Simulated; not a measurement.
**The perfect (7,0) C nanotube**

Wanted: the relaxed geometry and the bands of the (7,0) C nanotube.

Calculated with an electronic-structure code; DFT PBE, plane waves, PAW; relaxation of a wire's period, in the first sound run; inputs show where later runs differ.

## (1) The structure

The cell holds 28 atoms: 28 C. Cell: a = 12.280 Å, b = 12.143 Å, c = 4.260 Å, α = 90.0°, β = 90.0°, γ = 90.0°. Vacuum lies along a and b. The structure's axis is c.

## (2) Relaxing the period

Band widths follow the bond lengths, so the wire is relaxed first. The atoms and the third cell vector are free; the box across stays fixed as vacuum. A Fermi-Dirac smearing is set since the result may be a metal. The pressure printed is a third of the stress's trace over the whole box, vacuum included; only the stress along the axis is relaxed.

input.yaml reads:

```yaml
crystal:
  lattice:
    - [12.28, 0.0, 0.0]
    - [0.0, 12.143, 0.0]
    - [0.0, 0.0, 4.26]
  atoms:
    - { symbol: C, position: [0.298970331, 0.597899308, 0.0] }
    - { symbol: C, position: [0.298970331, 0.402084957, 0.0] }
    - { symbol: C, position: [0.450356187, 0.719987559, 0.0] }
    - { symbol: C, position: [0.450356187, 0.279996706, 0.0] }
    - { symbol: C, position: [0.639131261, 0.676414767, 0.0] }
    - { symbol: C, position: [0.639131261, 0.323569498, 0.0] }
    - { symbol: C, position: [0.723144073, 0.499992133, 0.0] }
    - { symbol: C, position: [0.298970331, 0.597899308, 0.333333333] }
    - { symbol: C, position: [0.298970331, 0.402084957, 0.333333333] }
    - { symbol: C, position: [0.450356187, 0.719987559, 0.333333333] }
    - { symbol: C, position: [0.450356187, 0.279996706, 0.333333333] }
    - { symbol: C, position: [0.639131261, 0.676414767, 0.333333333] }
    - { symbol: C, position: [0.639131261, 0.323569498, 0.333333333] }
    - { symbol: C, position: [0.723144073, 0.499992133, 0.333333333] }
    - { symbol: C, position: [0.276872964, 0.499992133, 0.5] }
    - { symbol: C, position: [0.360885776, 0.676414767, 0.5] }
    - { symbol: C, position: [0.360885776, 0.323569498, 0.5] }
    - { symbol: C, position: [0.549660851, 0.719987559, 0.5] }
    - { symbol: C, position: [0.549660851, 0.279996706, 0.5] }
    - { symbol: C, position: [0.701046707, 0.597899308, 0.5] }
    - { symbol: C, position: [0.701046707, 0.402084957, 0.5] }
    - { symbol: C, position: [0.276872964, 0.499992133, 0.833333333] }
    - { symbol: C, position: [0.360885776, 0.676414767, 0.833333333] }
    - { symbol: C, position: [0.360885776, 0.323569498, 0.833333333] }
    - { symbol: C, position: [0.549660851, 0.719987559, 0.833333333] }
    - { symbol: C, position: [0.549660851, 0.279996706, 0.833333333] }
    - { symbol: C, position: [0.701046707, 0.597899308, 0.833333333] }
    - { symbol: C, position: [0.701046707, 0.402084957, 0.833333333] }
kpoints:
  mp_grid: { grid: [1, 1, 19] }
scf:
  occupations: { method: fermi_dirac, width: 0.05 }
hamiltonian:
  xc: pbe
relax:
  cell: { fix: [a, b, alpha, beta, gamma] }
  max_steps: 45
  f_tol: 0.03
```

Started as:

```
dft run input.yaml --threads 4 --pin off --max-ram 16384MiB --backend cpu --events-out ev --progress --plain --runs-dir out
```

Numbers of over 12 decimals in the logs are rounded to 6 here.

What it wrote:

```text
Engine: dft, aarch64-unknown-linux-gnu
Pseudopotentials: kind: paw
Pseudopotential: C, paw, valence charge 4, recommended cutoff 420 eV (normal), C.paw
Functional definition: PBE
  parameter kappa = 0.804
  parameter beta = 0.066725
  exchange = pbe_x(kappa = kappa, mu = beta*pi^2/3)
  correlation = pbe_c(beta = beta)
Crystal: 28 atoms, lattice volume = 635.234 Å³
Basis set: ecut = 420 eV, 12407 PW (Γ), exchange–correlation on 180×180×60 points (8 copies of the dense FFT grid, shifted against one another)
Bands: 84, of which v1, the nominal top of the filled ones, is band 56 counted from 1 (55 counted from 0)
Symmetry: 8 space group operations
Space group: Pmma (ITA 51), of the structure as read, at distance tolerance 8.6e-5 Å
k-points: 10 of 19
Non-local potential: C, projectors of the file, l = 0: 2, l = 1: 2, l = 2: 1
PAW form: soft (Blöchl's): semilocal exchange-correlation on the pseudo side does not see the compensation charge
PAW one-centre angular grid: C, 110 points (default); XC on 64 Gauss nodes
Initial density: superposition of atomic densities (neutral atoms: chi_scale 0, normalization atom), corrected by the library's trained network
Initial wavefunctions: pseudopotential atomic-orbital guess
Functional: x = pbe(κ = 0.804, μ = 0.219515), c = pbe(β = 0.066725)
SCF iter   1: F=—  HF=-7018.686334 eV  |F-HF|=—  |Δ(HF+E_count)|=         —  Δρ=3.71e-3  dr2=5.26e-2  ethr=1.77e-3  ⟨swp⟩=13.1  Hψ=6200  notcnv=0  defer=88
preconditioner: auto → Resta (q_TF=auto, 2.043 Å⁻¹)  ε∞=2.2  [insulator: Δε(μ)=0.479 eV  Ē_g=14.262 eV  σ=0.050 eV  W_gap=0.98  n_scr=86 (ndim 8)  ℏωp=15.6 eV  f_vac=0.580  D(μ)=0.05/eV (n_scr^D=0)  ε∞_Penn≈2.2  vacuum switching on, ρ_ref=1.5e-2 e/Å³]
SCF iter   2: F=—  HF=-7018.719022 eV  |F-HF|=—  |Δ(HF+E_count)|=   3.27e-2  Δρ=2.00e-3  dr2=1.69e-2  ethr=4.70e-5  ⟨swp⟩=2.0  Hψ=1217  notcnv=0  defer=148
SCF iter   3: F=—  HF=-7018.732466 eV  |F-HF|=—  |Δ(HF+E_count)|=   1.34e-2  Δρ=1.62e-4  dr2=1.32e-4  ethr=1.51e-5  ⟨swp⟩=2.9  Hψ=1153  notcnv=0  defer=148
SCF iter   4: F=—  HF=-7018.732602 eV  |F-HF|=—  |Δ(HF+E_count)|=   1.36e-4  Δρ=4.09e-5  dr2=1.72e-5  ethr=1.18e-7  ⟨swp⟩=2.0  Hψ=1202  notcnv=0  defer=148
SCF iter   5: F=—  HF=-7018.733049 eV  |F-HF|=—  |Δ(HF+E_count)|=   4.47e-4  Δρ=1.85e-5  dr2=4.15e-6  ethr=1.54e-8  ⟨swp⟩=2.0  Hψ=1171  notcnv=0  defer=153
SCF iter   6: F=—  HF=-7018.733048 eV  |F-HF|=—  |Δ(HF+E_count)|=   7.83e-7  Δρ=5.54e-6  dr2=4.45e-7  ethr=3.70e-9  ⟨swp⟩=2.0  Hψ=1094  notcnv=0  defer=153
SCF iter   7: F=-7018.733048 eV  HF=-7018.733048 eV  |F-HF|=1.32e-8  |Δ(HF+E_count)|=   6.29e-8  Δρ=2.27e-6  dr2=3.94e-8  ethr=8.93e-11  ⟨swp⟩=5.0  Hψ=2631  notcnv=0
SCF 1 converged in 7 iterations: F = -7018.733048 eV  dr2 = 3.94e-8
  greatest PAW one-centre occupation: 0.676 electrons in one spin orbital (limit 2), on the C atom at site 21 (counted from 0), in its partial waves of l = 0
relax step   1: F+E_penalty+E_count = -7018.73304785 eV  Δ(F+E_penalty+E_count) = +0.000e0 eV  max|allowed force component| = 4.556e-1 eV/Å  Δτ_max = 0.0000 Å  P = +3.637 GPa  Ω = 635.234 Å³  fix = [a, b, alpha, beta, gamma]  reactions: a +4.365, b +4.366 GPa  (7 SCF iters, dr2 threshold 1.00e-7 eV, accepted)
Crystal: 28 atoms, lattice volume = 635.634 Å³
Basis set: ecut = 420 eV, 12415 PW (Γ), exchange–correlation on 180×180×60 points (8 copies of the dense FFT grid, shifted against one another)
Initial density: handed on by an earlier stage of this run
Initial wavefunctions: those handed on with the density
iter 1 solved again at ethr=4.71e-4 eV; its pass at ethr=3.10e-3 eV (dr2=5.27e-1 eV) is discarded
SCF iter   1: F=—  HF=-7019.206988 eV  |F-HF|=—  |Δ(HF+E_count)|=         —  Δρ=9.58e-3  dr2=5.12e-1  ethr=4.71e-4  ⟨swp⟩=5.2  Hψ=3746  notcnv=0
preconditioner: auto → Resta (q_TF=auto, 2.043 Å⁻¹)  ε∞=2.2  [insulator: Δε(μ)=0.252 eV  Ē_g=13.976 eV  σ=0.050 eV  W_gap=0.85  n_scr=86 (ndim 8)  ℏωp=15.6 eV  f_vac=0.578  D(μ)=0.45/eV (n_scr^D=0)  ε∞_Penn≈2.2  vacuum switching on, ρ_ref=1.4e-2 e/Å³]
SCF iter   2: F=—  HF=-7019.063723 eV  |F-HF|=—  |Δ(HF+E_count)|=   1.43e-1  Δρ=3.57e-3  dr2=3.61e-2  ethr=4.57e-4  ⟨swp⟩=3.6  Hψ=1759  notcnv=0  defer=7
SCF iter   3: F=—  HF=-7019.056289 eV  |F-HF|=—  |Δ(HF+E_count)|=   7.43e-3  Δρ=1.17e-3  dr2=5.07e-3  ethr=3.23e-5  ⟨swp⟩=2.3  Hψ=1292  notcnv=0  defer=22
SCF iter   4: F=—  HF=-7019.055366 eV  |F-HF|=—  |Δ(HF+E_count)|=   9.23e-4  Δρ=7.92e-5  dr2=3.52e-5  ethr=4.53e-6  ⟨swp⟩=2.0  Hψ=1105  notcnv=0  defer=22
SCF iter   5: F=—  HF=-7019.055807 eV  |F-HF|=—  |Δ(HF+E_count)|=   4.41e-4  Δρ=1.72e-5  dr2=3.48e-6  ethr=2.50e-9  ⟨swp⟩=5.0  Hψ=3078  notcnv=0
SCF iter   6: F=-7019.055805 eV  HF=-7019.055807 eV  |F-HF|=1.99e-6  |Δ(HF+E_count)|=   1.49e-7  Δρ=1.05e-5  dr2=2.21e-6  ethr=2.50e-9  ⟨swp⟩=5.0  Hψ=2518  notcnv=0
SCF 2 converged in 6 iterations: F = -7019.055805 eV  dr2 = 2.21e-6
  greatest PAW one-centre occupation: 0.671 electrons in one spin orbital (limit 2), on the C atom at site 23 (counted from 0), in its partial waves of l = 0
relax step   2: F+E_penalty+E_count = -7019.05580477 eV  Δ(F+E_penalty+E_count) = -3.228e-1 eV  max|allowed force component| = 3.116e-1 eV/Å  Δτ_max = 0.0396 Å  P = +1.185 GPa  Ω = 635.634 Å³  energy of the carried Pulay correction = -5.288e-4 eV  fix = [a, b, alpha, beta, gamma]  reactions: a +1.345, b +1.345 GPa  (6 SCF iters, dr2 threshold 2.80e-6 eV, accepted)
Crystal: 28 atoms, lattice volume = 636.682 Å³
iter 1 solved again at ethr=7.34e-5 eV; its pass at ethr=3.10e-3 eV (dr2=8.23e-2 eV) is discarded
SCF iter   1: F=—  HF=-7019.124189 eV  |F-HF|=—  |Δ(HF+E_count)|=         —  Δρ=3.87e-3  dr2=8.68e-2  ethr=7.34e-5  ⟨swp⟩=3.9  Hψ=3272  notcnv=0
preconditioner: auto → Resta (q_TF=auto, 2.042 Å⁻¹)  ε∞=2.2  [insulator: Δε(μ)=0.204 eV  Ē_g=13.961 eV  σ=0.050 eV  W_gap=0.76  n_scr=86 (ndim 8)  ℏωp=15.6 eV  f_vac=0.575  D(μ)=0.66/eV (n_scr^D=0)  ε∞_Penn≈2.2  vacuum switching on, ρ_ref=1.4e-2 e/Å³]
SCF iter   2: F=—  HF=-7019.099412 eV  |F-HF|=—  |Δ(HF+E_count)|=   2.48e-2  Δρ=1.45e-3  dr2=6.31e-3  ethr=7.34e-5  ⟨swp⟩=2.5  Hψ=1412  notcnv=0  defer=10
SCF iter   3: F=—  HF=-7019.097977 eV  |F-HF|=—  |Δ(HF+E_count)|=   1.43e-3  Δρ=4.53e-4  dr2=7.87e-4  ethr=5.64e-6  ⟨swp⟩=2.8  Hψ=1364  notcnv=0  defer=10
SCF iter   4: F=—  HF=-7019.098249 eV  |F-HF|=—  |Δ(HF+E_count)|=   2.72e-4  Δρ=4.06e-5  dr2=2.81e-5  ethr=7.03e-7  ⟨swp⟩=2.0  Hψ=1059  notcnv=0  defer=10
SCF iter   5: F=—  HF=-7019.098251 eV  |F-HF|=—  |Δ(HF+E_count)|=   2.17e-6  Δρ=2.96e-5  dr2=1.79e-5  ethr=2.50e-9  ⟨swp⟩=5.0  Hψ=2967  notcnv=0
[...]
relax step   4: F+E_penalty+E_count = -7019.10065532 eV  Δ(F+E_penalty+E_count) = -2.407e-3 eV  max|allowed force component| = 9.576e-3 eV/Å  Δτ_max = 0.0017 Å  P = +0.011 GPa  Ω = 636.608 Å³  energy of the carried Pulay correction = -1.816e-3 eV  fix = [a, b, alpha, beta, gamma]  reactions: a -0.008, b -0.006 GPa  (5 SCF iters, dr2 threshold 9.89e-7 eV, accepted)
Initial wavefunctions: pseudopotential atomic-orbital guess (no wavefunctions were taken with the density)
iter 1 solved again at ethr=8.89e-7 eV; its pass at ethr=3.10e-3 eV (dr2=9.96e-4 eV) is discarded
SCF iter   1: F=—  HF=-7019.101903 eV  |F-HF|=—  |Δ(HF+E_count)|=         —  Δρ=1.14e-5  dr2=3.08e-7  ethr=8.89e-7  ⟨swp⟩=9.2  Hψ=8735  notcnv=0  defer=15
eigensolver tolerance schedule: the retry pair's looser diagonalisation over-reported the residual by 3235.70 of it (diagonalisation noise at 12.93 of the residual, at the tolerance the schedule requests for it); recorded, not acted on — ethr = c·dr2/N_el stays at c = 1.0e-1
preconditioner: auto → Resta (q_TF=auto, 2.042 Å⁻¹)  ε∞=2.2  [insulator: Δε(μ)=0.194 eV  Ē_g=14.003 eV  σ=0.050 eV  W_gap=0.74  n_scr=86 (ndim 8)  ℏωp=15.6 eV  f_vac=0.575  D(μ)=0.72/eV (n_scr^D=0)  ε∞_Penn≈2.2  vacuum switching on, ρ_ref=1.4e-2 e/Å³]
SCF iter   2: F=—  HF=-7019.102367 eV  |F-HF|=—  |Δ(HF+E_count)|=   4.64e-4  Δρ=5.78e-6  dr2=8.90e-8  ethr=2.75e-10  ⟨swp⟩=3.5  Hψ=2222  notcnv=0  defer=11
SCF iter   3: F=—  HF=-7019.102374 eV  |F-HF|=—  |Δ(HF+E_count)|=   7.13e-6  Δρ=3.19e-6  dr2=2.32e-8  ethr=7.94e-11  ⟨swp⟩=2.4  Hψ=995  notcnv=0  defer=11
SCF iter   4: F=—  HF=-7019.102377 eV  |F-HF|=—  |Δ(HF+E_count)|=   3.17e-6  Δρ=7.91e-7  dr2=3.96e-9  ethr=2.07e-11  ⟨swp⟩=3.1  Hψ=1182  notcnv=0  defer=11
SCF iter   5: F=—  HF=-7019.102377 eV  |F-HF|=—  |Δ(HF+E_count)|=   1.43e-7  Δρ=2.42e-7  dr2=3.93e-10  ethr=3.54e-12  ⟨swp⟩=2.5  Hψ=1177  notcnv=0  defer=11
SCF iter   6: F=-7019.102377 eV  HF=-7019.102377 eV  |F-HF|=1.79e-9  |Δ(HF+E_count)|=   1.86e-9  Δρ=7.62e-8  dr2=1.86e-11  ethr=1.00e-12  ⟨swp⟩=4.0  Hψ=2468  notcnv=0
SCF 5 converged in 6 iterations: F = -7019.102377 eV  dr2 = 1.86e-11
relax step   5: F+E_penalty+E_count = -7019.10237732 eV  Δ(F+E_penalty+E_count) = -1.722e-3 eV  max|allowed force component| = 9.581e-3 eV/Å  Δτ_max = 0.0000 Å  P = +0.019 GPa  Ω = 636.608 Å³  fix = [a, b, alpha, beta, gamma]  reactions: a +0.001, b +0.010 GPa  stress off target by 4.52e-2 GPa on what of the cell is left free  SCF on the basis re-selected at this cell (its energy is not comparable with the rows above)  (6 SCF iters)
basis re-selected at this cell: Δ(F+E_penalty+E_count) = -1.722e-3 eV, ΔP = +0.007 GPa vs the last step (what re-selecting the basis moved, of the pressure what is left beyond the Pulay correction that the steps carried, after the strain that the cell walked since its last selection, with what the two solves' SCF thresholds leave and, on support functions, any second-order correction that the steps lacked; it is no m [...]
SCF converged after 6 iterations
Free energy (F): -7019.102377 eV
Harris-Foulkes:  -7019.102377 eV  (|F-HF|=1.79e-9)
Internal energy: -7019.095748 eV  (E = F + TS)
E sigma→0 (E₀):  -7019.099063 eV
Entropy (-TS):   -0.006629 eV (-0.237 meV/atom)
Fermi energy:    -0.245976 eV
--- Per-component energies (eV) ---
  E_band       = -1018.222732
  E_kinetic    = 2538.082088
  E_local      = -22775.693025  (includes V_loc(G=0)·N_el)
  E_nonlocal   = 762.665413
  E_hartree    = 10152.397505
  E_xc         = -1340.152107
  E_vxc        = -1658.915390  (∫ρ·V_xc dr)
  E_paw        = -2780.552134  (= ΣΔE_a)
  E_vpaw       = -189.156915  (= ΣTr[D̂ρ^β])
  E_aug_tail   = 0.000200  (compensation charges beyond the density's cutoff)
  E_ewald      = 6424.156313
  E_smearing   = -0.006629  (= −TS)
  E_closure    = -0.000000  (closes the sum)
  Σ components = -7019.102377   (vs F -7019.102377, Δ=0.00e0)
--- Forces (eV/Å), atoms counted from 1 ---
  atom   1  C     -0.00049135     0.00040796    -0.00958098
  atom   2  C     -0.00049135    -0.00040796    -0.00958098
  atom   3  C     -0.00008080     0.00073526    -0.00916595
  atom   4  C     -0.00008080    -0.00073526    -0.00916595
  atom   5  C      0.00022390     0.00055984    -0.00925113
  atom   6  C      0.00022390    -0.00055984    -0.00925113
  atom   7  C      0.00078639     0.00000000    -0.00920080
  atom   8  C     -0.00049135     0.00040796     0.00958098
  atom   9  C     -0.00049135    -0.00040796     0.00958098
  atom  10  C     -0.00008080     0.00073526     0.00916595
  atom  11  C     -0.00008080    -0.00073526     0.00916595
  atom  12  C      0.00022390     0.00055984     0.00925113
  atom  13  C      0.00022390    -0.00055984     0.00925113
  atom  14  C      0.00078639     0.00000000     0.00920080
  atom  15  C     -0.00078639     0.00000000    -0.00920080
  atom  16  C     -0.00022390     0.00055984    -0.00925113
  atom  17  C     -0.00022390    -0.00055984    -0.00925113
  atom  18  C      0.00008080     0.00073526    -0.00916595
  atom  19  C      0.00008080    -0.00073526    -0.00916595
  atom  20  C      0.00049135     0.00040796    -0.00958098
  atom  21  C      0.00049135    -0.00040796    -0.00958098
  atom  22  C     -0.00078639    -0.00000000     0.00920080
  atom  23  C     -0.00022390     0.00055984     0.00925113
  atom  24  C     -0.00022390    -0.00055984     0.00925113
  atom  25  C      0.00008080     0.00073526     0.00916595
  atom  26  C      0.00008080    -0.00073526     0.00916595
  atom  27  C      0.00049135     0.00040796     0.00958098
  atom  28  C      0.00049135    -0.00040796     0.00958098
  max |Σ_I F_I| component: 3.47e-18 eV/Å
--- Stress (GPa, compression-positive) ---
        0.001149       0.000000      -0.000000
        0.000000       0.010295       0.000000
       -0.000000       0.000000       0.045199
  P = ⅓ Tr σ = 0.0189 GPa (0.189 kbar)
--- Relaxed structure (4 steps of the walk, 4 accepted, 1 SCFs on fresh bases) ---
  F+E_penalty+E_count = -7019.10237732 eV   max|allowed force component| = 9.581e-3 eV/Å   (the final SCF, on the basis selected at the relaxed cell)
  cell:  # Å, volume = 636.6079 Å³
    - [12.28, 0.0, 0.0]
    - [0.0, 12.143, 0.0]
    - [0.0, 0.0, 4.269212]
  atoms:
    - { symbol: C, position: [0.294836, 0.599906, 0.000547237] }
    - { symbol: C, position: [0.294836, 0.400078, 0.000547237] }
    - { symbol: C, position: [0.449335, 0.724501, 0.000543399] }
    - { symbol: C, position: [0.449335, 0.275483, 0.000543399] }
    - { symbol: C, position: [0.641980, 0.680021, 0.000538234] }
    - { symbol: C, position: [0.641980, 0.319963, 0.000538234] }
    - { symbol: C, position: [0.727744, 0.499992, 0.000539212] }
    - { symbol: C, position: [0.294836, 0.599906, 0.332786] }
    - { symbol: C, position: [0.294836, 0.400078, 0.332786] }
    - { symbol: C, position: [0.449335, 0.724501, 0.332790] }
    - { symbol: C, position: [0.449335, 0.275483, 0.332790] }
    - { symbol: C, position: [0.641980, 0.680021, 0.332795] }
    - { symbol: C, position: [0.641980, 0.319963, 0.332795] }
    - { symbol: C, position: [0.727744, 0.499992, 0.332794] }
    - { symbol: C, position: [0.272273, 0.499992, 0.500539] }
    - { symbol: C, position: [0.358037, 0.680021, 0.500538] }
    - { symbol: C, position: [0.358037, 0.319963, 0.500538] }
    - { symbol: C, position: [0.550682, 0.724501, 0.500543] }
    - { symbol: C, position: [0.550682, 0.275483, 0.500543] }
    - { symbol: C, position: [0.705181, 0.599906, 0.500547] }
    - { symbol: C, position: [0.705181, 0.400078, 0.500547] }
    - { symbol: C, position: [0.272273, 0.499992, 0.832794] }
    - { symbol: C, position: [0.358037, 0.680021, 0.832795] }
    - { symbol: C, position: [0.358037, 0.319963, 0.832795] }
    - { symbol: C, position: [0.550682, 0.724501, 0.832790] }
    - { symbol: C, position: [0.550682, 0.275483, 0.832790] }
    - { symbol: C, position: [0.705181, 0.599906, 0.832786] }
    - { symbol: C, position: [0.705181, 0.400078, 0.832786] }
```

Run time: 56 s. Hardware: 4 threads of Arm Neoverse V1, shared host; peak memory 1.7 GiB.

Relaxation path:

| step | energy less that of the first step (eV) | largest force component (eV/Å) | pressure (GPa) | volume (Å³) |
| --- | --- | --- | --- | --- |
| 1 | 0.0000 | 0.4556 | 3.64 | 635.23 |
| 2 | -0.3228 | 0.3116 | 1.19 | 635.63 |
| 3 | -0.3652 | 0.1258 | 0.04 | 636.68 |
| 4 | -0.3676 | 0.0096 | 0.01 | 636.61 |
| 5* | -0.3693 | 0.0096 | 0.02 | 636.61 |

Relaxation steps marked * repeat the geometry before them on a plane-wave basis chosen anew for their cell, so energy and pressure can jump there.

Forces are held to the 8 operations that the run works with; a distortion that breaks them can't arise in this run.

| cell as run | before | after | change |
| --- | --- | --- | --- |
| c (Å) | 4.260 | 4.269 | +0.2 % |

The atoms that moved most (Å, along periodic axes as changes of fractional coordinates times the final cell, across vacuum about the mean position):

| atom | dx | dy | dz | length |
| --- | --- | --- | --- | --- |
| C7 | 0.056 | 0.000 | 0.002 | 0.057 |
| C14 | 0.056 | 0.000 | -0.002 | 0.057 |
| C22 | -0.056 | 0.000 | -0.002 | 0.057 |
| C15 | -0.056 | 0.000 | 0.002 | 0.057 |
| C8 | -0.051 | 0.024 | -0.002 | 0.056 |
| C1 | -0.051 | 0.024 | 0.002 | 0.056 |
| C2 | -0.051 | -0.024 | 0.002 | 0.056 |
| C9 | -0.051 | -0.024 | -0.002 | 0.056 |

This step gave:

| Property | Result |
| --- | --- |
| energy at zero smearing | -7019.0991 eV |
| cell length along the wire | 4.269 Å |

The cell's length comes to 4.269 Å with spin left out.

(Continued in part 2 of 3.)

[Logs are printed without paths, hosts, clocks, repeated set-up lines and the standing remarks that a program may print on its own settings, such as how far it seeks lower states.]

[Hosts, paths, dates, database ids (printed as entryN), source tags and the programs' standing remarks are cut or masked in the printed files.]
